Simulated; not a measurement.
**Is this Ti₃SnO₈ structure stable?**

The structure comes from a generated guess, relaxed at this level; another structure or a mixture of phases may lie lower.

Computed with DFT PBE, scalar-relativistic, plane waves, PAW. Settings of the last relaxation (12-atom cell): 420 eV, 8×8×4 k points, Gaussian smearing of 0.02 eV, no spin polarisation.

```
CELL_PARAMETERS angstrom
3.83891 0.00000 0.00000
0.00000 3.83891 0.00000
0.00000 0.00000 10.04377
ATOMIC_POSITIONS crystal
Ti 0.50000 0.50000 0.50000
Ti 0.00000 0.50000 0.26278
Ti 0.50000 0.00000 0.73722
Sn 0.00000 0.00000 0.00000
O 0.00000 0.50000 0.45986
O 0.50000 0.00000 0.93903
O 0.00000 0.00000 0.21677
O 0.50000 0.50000 0.69739
O 0.00000 0.50000 0.06097
O 0.50000 0.00000 0.54014
O 0.00000 0.00000 0.78323
O 0.50000 0.50000 0.30261
```

Energies over the elements count from the elements' standard structures at the same level (O₂ as a molecule), with no fitted energy shifts. The references include grey tin.

Task: These tests were run: energy against the elements; random kick, then relaxation without symmetry; phonons on a 2×2×1 q mesh; elastic tensor. What do they show?

Result:

```json
{"test": "energy against the elements", "result": "−2.656 eV/atom"}
{"test": "random kick, then relaxation without symmetry", "result": "returns"}
{"test": "phonons on a 2×2×1 q mesh", "result": "no imaginary mode on the mesh, but the interpolation dips to 29i cm⁻¹ between its points"}
{"test": "elastic tensor", "result": "least eigenvalue 40 GPa"}
```

It fails none of these tests outright. Whether a mixture of other phases lies lower isn't tested here. Undecided within the accuracy: phonons on a 2×2×1 q mesh.

The kick test ran on a coarse mesh. The run for the phonons used an 8×8×4 k mesh. The run for the elastic tensor used an 8×8×4 k mesh.

Wall-clock times, where recorded: PBE single point (12 atoms), 3.8 s; PBE cell relaxation (2 runs, 12 atoms), 17 to 20 s each; PBE elastic-constant run (12 atoms), 7.4 min; PBE phonon run, 14 min. They ran on 4 threads of AMD EPYC 9R45 (Zen 5). Launch command: `dft run input.yaml --threads 4 --pin off --max-ram 8192MiB --backend cpu --events-out ev --progress --plain --runs-dir out`. Each time covers all that its run computed. The hosts were shared, and the program was a development build.
